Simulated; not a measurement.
Theory: DFT PBE, scalar-relativistic, plane waves, PAW. Settings: cutoff 420 eV, Γ-centred meshes spaced at most about 0.3 Å⁻¹, and about 0.25 Å⁻¹ or finer for metals (2π included), Gaussian smearing. No spin polarisation.

Each guess is relaxed in cell and atoms at zero pressure, on a coarse mesh first where it starts far from rest and then on a converged one. The steps can't lower the symmetry of the start, but it can rise. Energies are static (0 K, no zero-point motion).

Two unrelaxed guesses for Ga2AsP:

A.

```yaml
crystal:
  lattice:
    - [4.19519, 0.00000, 0.00000]
    - [-2.09759, 3.63314, 0.00000]
    - [0.00000, 0.00000, 6.08486]
  atoms:
    - { symbol: Ga, position: [0.33333, 0.66667, 0.31461] }
    - { symbol: Ga, position: [0.33333, 0.66667, 0.02937] }
    - { symbol: P, position: [0.66667, 0.33333, 0.88888] }
    - { symbol: As, position: [0.33333, 0.66667, 0.69613] }
```

B.

```yaml
crystal:
  lattice:
    - [3.43932, 0.00000, 0.00000]
    - [-1.71966, 2.97854, 0.00000]
    - [0.00000, 0.00000, 8.71229]
  atoms:
    - { symbol: Ga, position: [0.66667, 0.33333, 0.80154] }
    - { symbol: Ga, position: [0.66667, 0.33333, 0.19846] }
    - { symbol: P, position: [0.00000, 0.00000, 0.50000] }
    - { symbol: As, position: [0.66667, 0.33333, 0.00000] }
```

Question: Do they relax into the same structure? If not, which is lower?

Answer: No. A ends lower, by 50 meV/atom. A: P3m1 at 23.2 Å³/atom → P3m1 at 21.7 Å³/atom; B: P-6m2 at 22.3 Å³/atom → P-6m2 at 18.1 Å³/atom. Counting As or P atoms around Ga (for each partner element, those within 1.25 times its shortest distance or 1.15 times the sum of covalent radii, where it is the nearest in units of that sum or under 1.3; the shortest distance is added where it is long for a bond; a slash parts the counts of unlike sites), the end of A has Ga 1/3 from 2.8 Å and the end of B has Ga 4. End of A. Conventional cell: a = 3.343 Å, c = 8.958 Å. Ga on its first site is surrounded by 1 Ga at 2.70 Å, 1 As at 2.77 Å and 6 Ga at 3.34 Å; P is surrounded by 3 As at 2.41 Å and 3 Ga at 2.82 Å; around As lie 3 P at 2.41 Å, 1 Ga at 2.77 Å, 6 As at 3.34 Å and 1 Ga at 3.49 Å; 1 more site not described. End of B. Conventional cell: a = 2.852 Å, c = 10.262 Å. Ga has 1 As at 2.75 Å, 6 Ga at 2.85 Å and 3 P at 2.90 Å; P is surrounded by 6 P at 2.85 Å and 6 Ga at 2.90 Å; As has 2 Ga at 2.75 Å and 6 As at 2.85 Å.

Ends held by symmetry can be saddle points. Neither end is the lowest form computed: that has P and As ordered on zinc blende sites, space group P-4m2 (No. 115) and lies 0.60 eV/atom below the better end. Even the lowest of the cells shown lies +0.21 eV/atom against the elements. Some candidate types were left out of the draw beforehand, so a known form may be missing.
